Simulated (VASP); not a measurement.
# W4C3 in VASP: further runs

The runs below take W4C3 through work function, with PBE.

All numbers are computed with VASP 6.6.1; they aren't measurements. Logs are shortened: lines on timing, memory, paths and dates and some standing lists are left out, and cuts for length are marked.

## 1. The structure

The cell holds a slab with vacuum, 7 atoms: a = 2.923 Å, b = 2.923 Å, c = 30.649 Å, α = 90.00°, β = 90.00°, γ = 120.00°.

The cell was built by a generator and needn't be a form met in nature.

## 2. Work function, PBE

Contents of INCAR:

```
ALGO = Fast
DIPOL = 0.5 0.5 0.500
EDIFF = 1E-7
ENCUT = 520
GGA = PE
IDIPOL = 3
ISIF = 2
ISMEAR = 1
KPAR = 2
LASPH = T
LCHARG = T
LDIPOL = T
LREAL = F
LVACPOTAV = T
LVHAR = T
LWAVE = F
NELM = 80
PREC = Accurate
SIGMA = 0.1
```

Contents of KPOINTS:

```
k-points
0
Gamma
  20 20 1
```

Contents of POSCAR:

```
W4C3                                    
1.0
    1.4613884900      2.5311991400      0.0000000000
   -2.9227769700      0.0000000000      0.0000000000
    0.0000000000      0.0000000000     30.6490871400
  W               C             
     4     3
Selective dynamics
Direct
     0.0000000000000000    0.0000000000000000    0.3604088700000005   F   F   F
     0.0000000000000000    0.0000000000000000    0.4518738583280722   T   T   T
     0.0000000000000000    0.0000000000000000    0.5450245708877912   T   T   T
     0.0000000000000000    0.0000000000000000    0.6364479726918961   T   T   T
     0.6666669999999968    0.3333330000000032    0.4047687150130520   T   T   T
     0.6666669999999968    0.3333330000000032    0.4984572314973043   T   T   T
     0.6666669999999968    0.3333330000000032    0.5921289749946580   T   T   T
```

Potentials or basis: VASP PAW PBE potentials, release 64 (W_sv, C).

Started as:

```bash
cat potpaw_PBE.64/W_sv/POTCAR potpaw_PBE.64/C/POTCAR > POTCAR
mpirun -np 2 vasp_std > vasp.out
```

OUTCAR:

```text
EDIFF = 1E-7
   ENCUT = 520
   GGA = PE
   ISIF = 2
   ISMEAR = 1
   LASPH = T
   LREAL = F
   NELM = 80
   PREC = Accurate

 ion  position               nearest neighbor table
   1  0.000  0.000  0.360-   5 2.17   5 2.17   5 2.17   2 2.80
   2  0.000  0.000  0.452-   6 2.21   6 2.21   6 2.21   5 2.22   5 2.22   5 2.22   1 2.80   3 2.85

   3  0.000  0.000  0.545-   6 2.21   6 2.21   6 2.21   7 2.22   7 2.22   7 2.22   4 2.80   2 2.85

   4  0.000  0.000  0.636-   7 2.17   7 2.17   7 2.17   3 2.80
   5  0.667  0.333  0.405-   1 2.17   1 2.17   1 2.17   2 2.22   2 2.22   2 2.22
   6  0.667  0.333  0.498-   3 2.21   3 2.21   3 2.21   2 2.21   2 2.21   2 2.21
   7  0.667  0.333  0.592-   4 2.17   4 2.17   4 2.17   3 2.22   3 2.22   3 2.22

  LATTYP: Found a hexagonal cell.
 ALAT       =     2.9227770023
 C/A-ratio  =    10.4862899620

  Lattice vectors:

 A1 = (   1.4613884900,   2.5311991400,   0.0000000000)
 A2 = (  -2.9227769700,   0.0000000000,   0.0000000000)
 A3 = (   0.0000000000,   0.0000000000,  30.6490871400)

Analysis of symmetry for initial positions (statically):
=====================================================================
 Subroutine PRICEL returns:
 Original cell was already a primitive cell.

 Routine SETGRP: Setting up the symmetry group for a
 hexagonal supercell.

 Subroutine GETGRP returns: Found  6 space group operations
 (whereof  6 operations were pure point group operations)
 out of a pool of 24 trial point group operations.

The static configuration has the point symmetry C_3v.

Analysis of symmetry for dynamics (positions and initial velocities):
=====================================================================
 Subroutine PRICEL returns:
 Original cell was already a primitive cell.

 Routine SETGRP: Setting up the symmetry group for a
 hexagonal supercell.

 Subroutine GETGRP returns: Found  6 space group operations
 (whereof  6 operations were pure point group operations)
 out of a pool of 24 trial point group operations.

The dynamic configuration has the point symmetry C_3v.

Analysis of constrained symmetry for selective dynamics:
=====================================================================
 Subroutine PRICEL returns:
 Original cell was already a primitive cell.

 Routine SETGRP: Setting up the symmetry group for a
 hexagonal supercell.

 Subroutine GETGRP returns: Found  6 space group operations
[... 124 lines left out ...]
   NELECT =      68.0000    total number of electrons
   NUPDOWN=      -1.0000    fix difference up-down
   EMIN   =  10.00;   EMAX   =-10.00  energy-range for DOS
   EFERMI =   0.00;   METHOD = LEGACY
   ISMEAR =     1;   SIGMA  =   0.10  broadening in eV -4-tet -1-fermi 0-gaus
   EFERMI_NEDOS =   21; number of points for ismear=-14 and -15
   IALGO  =     68    algorithm
   IMIX   =      4    mixing-type and parameters
     AMIX     =   0.40;   BMIX     =  1.00
     AMIX_MAG =   1.60;   BMIX_MAG =  1.00
  volume/ion in A,a.u.               =      32.39       218.59
  Fermi-wavevector in a.u.,A,eV,Ry     =   1.095800  2.070762 16.337571  1.200778
  Thomas-Fermi vector in A             =   2.232130
   LORBIT       =      0    0 simple, 1 ext, 2 COOP (PROOUT), +10 PAW based schemes
   GGA     = PE    functional components
   LHFCALC =     F    Hartree Fock is set to
   AEXX    =    0.0000 exact exchange contribution
   IVDW    =     0    specifies the selected vdW correction
   LEPSILON=     F    determine dielectric tensor
   LRPA    =     F    only Hartree local field effects (RPA)
 non-spin polarized calculation
 RMM-DIIS sequential band-by-band and
 Methfessel and Paxton  Order N= 1 SIGMA  =   0.10
  energy-cutoff  :      520.00
  volume of cell :      226.75
 maximum number of plane-waves:      6221
 NGX is ok and might be reduce to    24
   NGX = 11   NGY = 11   NGZ =113

 dipolmoment           0.000000      0.000000     -0.000070 electrons x Angstroem

 number of electron      68.0000005 magnetization

 dipolmoment           0.000000      0.000000      0.000030 electrons x Angstroem

 Free energy of the ion-electron system (eV)
  ---------------------------------------------------
  ext. energy  EPLUGINS =         0.00000000
  ---------------------------------------------------
  free energy    TOTEN  =       -77.22092757 eV

  energy without entropy =      -77.22318925  energy(sigma->0) =      -77.22168146

 E-fermi :   0.7585     XC(G=0):  -5.5027

 val. band max:        0.7021220096   @ k =   0.1500   0.0000   0.0000
 cond. band min:       0.8305336752   @ k =   0.4500   0.1000   0.0000
 fundamental gap:      0.1284116657
 Fermi energy:         0.7584546560

 k-point     1 :       0.0000    0.0000    0.0000
  band No.  band energies     occupation
      1     -73.6447      2.00000
      2     -73.6260      2.00000
      3     -73.3832      2.00000
      4     -73.3813      2.00000
      5     -38.2809      2.00000
      6     -38.0432      2.00000
[... 1021 lines left out ...]
     39       2.8379      0.00000
     40       3.3435      0.00000

 [... further k-points ...]

------------------------ aborting loop because EDIFF is reached ----------------------------------------

  FORCE on cell =-STRESS in cart. coord.  units (eV):
  Direction    XX          YY          ZZ          XY          YZ          ZX
  --------------------------------------------------------------------------------------
  -------------------------------------------------------------------------------------
  Total       -5.1897698     -5.1897699     -0.0585947     -0.0000000      0.0000000      0.0000000
  in kB      -36.6706950    -36.6706960     -0.4140279     -0.0000001      0.0000000      0.0000000
  external PRESSURE =     -24.5851396 kB  Pullay stress =       0.0000000 kB

 VOLUME and BASIS-vectors are now :
 -----------------------------------------------------------------------------
  energy-cutoff  :      520.00
  volume of cell :      226.75
      direct lattice vectors                 reciprocal lattice vectors
     1.461388490  2.531199140  0.000000000     0.000000000  0.395069666  0.000000000
    -2.922776970  0.000000000  0.000000000    -0.342140372  0.197534834  0.000000000
     0.000000000  0.000000000 30.649087140     0.000000000  0.000000000  0.032627399

 POSITION                                       TOTAL-FORCE (eV/Angst)
 -----------------------------------------------------------------------------------
      0.00000      0.00000     11.04620        -0.000000     -0.000000      0.009268
      0.00000      0.00000     13.84952         0.000000      0.000000     -0.002761
      0.00000      0.00000     16.70451        -0.000000     -0.000000     -0.006230
      0.00000      0.00000     19.50655        -0.000000     -0.000000      0.017257
      0.00000      1.68747     12.40579        -0.000000      0.000000      0.000196
      0.00000      1.68747     15.27726        -0.000000     -0.000000     -0.005287
      0.00000      1.68747     18.14821         0.000000      0.000000     -0.012442
 -----------------------------------------------------------------------------------
    total drift:                               -0.000985     -0.000569      0.000221

  FREE ENERGIE OF THE ION-ELECTRON SYSTEM (eV)
  ---------------------------------------------------
  free  energy   TOTEN  =       -77.2209275660 eV

  energy  without entropy=      -77.2231892543  energy(sigma->0) =      -77.22168146

 vacuum level on the upper side and lower side of the slab         5.703         5.703
```

stdout:

```text
POSCAR found type information on POSCAR W C
 POSCAR found :  2 types and       7 ions
 scaLAPACK will be used
 LDA part: xc-table for (Slater+PW92), standard interpolation
 POSCAR, INCAR and KPOINTS ok, starting setup
 FFT: planning ... GRIDC
 FFT: planning ... GRID_SOFT
 FFT: planning ... GRID
 WAVECAR not read
 entering main loop
 -----------------------------------------------------------------------------
|                                                                             |
|           W    W    AA    RRRRR   N    N  II  N    N   GGGG   !!!           |
|           W    W   A  A   R    R  NN   N  II  NN   N  G    G  !!!           |
|           W    W  A    A  R    R  N N  N  II  N N  N  G       !!!           |
|           W WW W  AAAAAA  RRRRR   N  N N  II  N  N N  G  GGG   !            |
|           WW  WW  A    A  R   R   N   NN  II  N   NN  G    G                |
|           W    W  A    A  R    R  N    N  II  N    N   GGGG   !!!           |
|                                                                             |
|     Did not find any points to average over, which means that no vacuum     |
|     field-free region was found. Please increase the size of  your cell     |
|     in the dimension of the dipole correction to obtain accurate            |
|     workfunction values.                                                    |
|                                                                             |
 -----------------------------------------------------------------------------
```

Wall time 5.1 min (2 MPI ranks of Intel Xeon 6975P-C (Granite Rapids), shared host); peak memory 0.55 GiB.

What came out:

- Free energy: -77.2209 eV
- Largest force: 0.017 eV/Å
- Band gap on the k mesh: none (metal or under the smearing width)
- Work function of the upper face: 4.94 eV
- Work function of the lower face: 4.94 eV

Forces on the atoms (eV/Å):
```
W    0.000  0.000  0.009
W    0.000  0.000 -0.003
W    0.000  0.000 -0.006
W    0.000  0.000  0.017
C    0.000  0.000  0.000
C    0.000  0.000 -0.005
C    0.000  0.000 -0.012
```

## 3. Work function, PBE

INCAR is that of step 2.

Contents of KPOINTS:

```
k-points
0
Gamma
  4 4 1
```

POSCAR is that of step 2.

Potentials or basis: VASP PAW PBE potentials, release 64 (W_sv, C).

Started as:

```bash
cat potpaw_PBE.64/W_sv/POTCAR potpaw_PBE.64/C/POTCAR > POTCAR
mpirun -np 2 vasp_std > vasp.out
```

OUTCAR:

```text
EDIFF = 1E-7
   ENCUT = 520
   GGA = PE
   ISIF = 2
   ISMEAR = 1
   LASPH = T
   LREAL = F
   NELM = 80
   PREC = Accurate

 ion  position               nearest neighbor table
   1  0.000  0.000  0.360-   5 2.17   5 2.17   5 2.17   2 2.80
   2  0.000  0.000  0.452-   6 2.21   6 2.21   6 2.21   5 2.22   5 2.22   5 2.22   1 2.80   3 2.85

   3  0.000  0.000  0.545-   6 2.21   6 2.21   6 2.21   7 2.22   7 2.22   7 2.22   4 2.80   2 2.85

   4  0.000  0.000  0.636-   7 2.17   7 2.17   7 2.17   3 2.80
   5  0.667  0.333  0.405-   1 2.17   1 2.17   1 2.17   2 2.22   2 2.22   2 2.22
   6  0.667  0.333  0.498-   3 2.21   3 2.21   3 2.21   2 2.21   2 2.21   2 2.21
   7  0.667  0.333  0.592-   4 2.17   4 2.17   4 2.17   3 2.22   3 2.22   3 2.22

  LATTYP: Found a hexagonal cell.
 ALAT       =     2.9227770023
 C/A-ratio  =    10.4862899620

  Lattice vectors:

 A1 = (   1.4613884900,   2.5311991400,   0.0000000000)
 A2 = (  -2.9227769700,   0.0000000000,   0.0000000000)
 A3 = (   0.0000000000,   0.0000000000,  30.6490871400)

[... 190 lines left out ...]

 k-point     1 :       0.0000    0.0000    0.0000
  band No.  band energies     occupation
      1     -73.6199      2.00000
      2     -73.6012      2.00000
      3     -73.2840      2.00000
      4     -73.2825      2.00000
      5     -38.2298      2.00000
      6     -37.9781      2.00000
[... 161 lines left out ...]
     39       4.1697      0.00000
     40       4.3087      0.00000

------------------------ aborting loop because EDIFF is reached ----------------------------------------

 vacuum level on the upper side and lower side of the slab       (xc-potential included)        -0.156        -0.151

  FORCE on cell =-STRESS in cart. coord.  units (eV):
  Direction    XX          YY          ZZ          XY          YZ          ZX
  --------------------------------------------------------------------------------------
  -------------------------------------------------------------------------------------
  Total       -5.2462011     -5.2462012     -0.3409053     -0.0000000     -0.0000000      0.0000000
  in kB      -37.0694360    -37.0694370     -2.4088225     -0.0000001     -0.0000000      0.0000000
  external PRESSURE =     -25.5158985 kB  Pullay stress =       0.0000000 kB

 VOLUME and BASIS-vectors are now :
 -----------------------------------------------------------------------------
  energy-cutoff  :      520.00
  volume of cell :      226.75
      direct lattice vectors                 reciprocal lattice vectors
     1.461388490  2.531199140  0.000000000     0.000000000  0.395069666  0.000000000
    -2.922776970  0.000000000  0.000000000    -0.342140372  0.197534834  0.000000000
     0.000000000  0.000000000 30.649087140     0.000000000  0.000000000  0.032627399

 POSITION                                       TOTAL-FORCE (eV/Angst)
 -----------------------------------------------------------------------------------
      0.00000      0.00000     11.04620        -0.000000     -0.000000      0.105404
      0.00000      0.00000     13.84952        -0.000000     -0.000000     -0.159706
      0.00000      0.00000     16.70451        -0.000000      0.000000      0.151375
      0.00000      0.00000     19.50655        -0.000000     -0.000000     -0.079608
      0.00000      1.68747     12.40579         0.000000      0.000000     -0.014201
      0.00000      1.68747     15.27726        -0.000000     -0.000000     -0.005703
      0.00000      1.68747     18.14821         0.000000     -0.000000      0.002439
 -----------------------------------------------------------------------------------
    total drift:                               -0.000985     -0.000569      0.000185

  FREE ENERGIE OF THE ION-ELECTRON SYSTEM (eV)
  ---------------------------------------------------
  free  energy   TOTEN  =       -77.2791317671 eV

  energy  without entropy=      -77.2716843628  energy(sigma->0) =      -77.27664930

 vacuum level on the upper side and lower side of the slab         5.668         5.668
```

OSZICAR:

```text
N       E                     dE             d eps       ncg     rms          rms(c)
DAV:   1     0.801633104539E+03    0.80163E+03   -0.41443E+04   384   0.160E+03
DAV:   2    -0.448556302566E+02   -0.84649E+03   -0.83620E+03   384   0.489E+02
DAV:   3    -0.867092552642E+02   -0.41854E+02   -0.41348E+02   424   0.109E+02
[... 22 lines left out ...]
RMM:  26    -0.772791280498E+02   -0.43992E-05   -0.73957E-07   240   0.998E-04    0.507E-04
RMM:  27    -0.772791306827E+02   -0.26329E-05   -0.52290E-07   186   0.691E-04    0.167E-04
RMM:  28    -0.772791313782E+02   -0.69549E-06   -0.25400E-07   156   0.522E-04    0.815E-05
RMM:  29    -0.772791316818E+02   -0.30363E-06   -0.19675E-07   126   0.432E-04    0.778E-05
RMM:  30    -0.772791317671E+02   -0.85294E-07   -0.85498E-08   103   0.384E-04
   1 F= -.77279132E+02 E0= -.77276649E+02  d E =-.744740E-02
```

stdout:

```text
POSCAR found type information on POSCAR W C
 POSCAR found :  2 types and       7 ions
 scaLAPACK will be used
 LDA part: xc-table for (Slater+PW92), standard interpolation
 POSCAR, INCAR and KPOINTS ok, starting setup
 FFT: planning ... GRIDC
 FFT: planning ... GRID_SOFT
 FFT: planning ... GRID
 WAVECAR not read
 entering main loop
```

It took 45 s on 2 MPI ranks of Intel Xeon 6975P-C (Granite Rapids), shared host; peak memory 0.34 GiB.

Results:

```
Free energy                     : -77.2791 eV
Largest force                   : 0.160 eV/Å
Band gap on the k mesh          : none (metal or under the smearing width)
Work function of the upper face : 4.45 eV
Work function of the lower face : 4.45 eV
```

Forces in eV/Å, atoms in the order of the input:
```
W    0.000  0.000  0.105
W    0.000  0.000 -0.160
W    0.000  0.000  0.151
W    0.000  0.000 -0.080
C    0.000  0.000 -0.014
C    0.000  0.000 -0.006
C    0.000  0.000  0.002
```

Levels at points of the mesh, in eV from the Fermi level:
```
           k point  band 30  band 31  band 32  band 33  band 34  band 35  band 36  band 37  band 38  band 39
(0.00, 0.00, 0.00)    -1.47    -1.36    -1.10    -1.10    -0.66    -0.66    -0.08     0.05     0.05     1.16
(0.50, 0.00, 0.00)    -2.38    -1.92    -1.15    -0.06     0.02     1.55     1.63     1.77     2.54     3.26
```

Caveat: the k mesh is coarse (spacing up to 0.62 Å⁻¹), so the values aren't converged. The run has no spin-orbit coupling, so splittings on W are missing.

(Continued in part 2 of 2.)
